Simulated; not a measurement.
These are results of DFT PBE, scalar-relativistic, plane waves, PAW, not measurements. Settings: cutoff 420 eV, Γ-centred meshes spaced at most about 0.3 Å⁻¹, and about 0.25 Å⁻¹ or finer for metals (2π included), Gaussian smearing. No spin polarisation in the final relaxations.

Temperature and zero-point effects are left out. All come from trial cells, and lower structures may exist.

Question: Order these relaxed structures of Ge by energy, lowest first, with the energy over the lowest of them.
A.

```
CELL_PARAMETERS angstrom
2.25233 -4.57891 0.00000
2.25233 4.57891 0.00000
0.00000 0.00000 7.50420
ATOMIC_POSITIONS crystal
Ge 0.50000 0.50000 0.25000
Ge 0.50000 0.50000 0.75000
Ge 0.31479 0.09664 0.00000
Ge 0.68521 0.90336 0.00000
Ge 0.09664 0.31479 0.50000
Ge 0.90336 0.68521 0.50000
```

B.

```
CELL_PARAMETERS angstrom
3.73606 0.00000 0.00000
0.00000 3.73606 0.00000
0.00000 0.00000 6.98034
ATOMIC_POSITIONS crystal
Ge 0.00000 0.50000 0.00000
Ge 0.50000 0.00000 0.50000
Ge 0.00000 0.00000 0.25000
Ge 0.00000 0.00000 0.75000
```

Answer: A (0 meV/atom), B (156 meV/atom). Forms: A Cccm; B P4_2/mmc. Counting all near atoms (those within 1.25 times the shortest such distance or 1.15 times the sum of covalent radii): A has Ge 4; B has Ge 4.

Cells relaxed within their symmetry can be saddle points. The part of the Crystallography Open Database at hand lists Ge in space groups No. 64, 96, 227; no cell shown has one of them. Some types were kept out of the candidates beforehand, so the set may lack a known form.

Time and hardware: of two of the runs behind this (PBE cell relaxation; inputs of 4 to 6 atoms), the shorter took 96 s of wall time and the longer 3.3 min, on one thread of Arm Neoverse V2 or Intel Xeon Platinum 8488C (Sapphire Rapids). Launch command: `dft run input.yaml --threads 1 --pin off --max-ram 2560MiB --backend cpu --events-out ev --progress --plain --runs-dir out`. The hosts were shared with other jobs. The program was a development build.
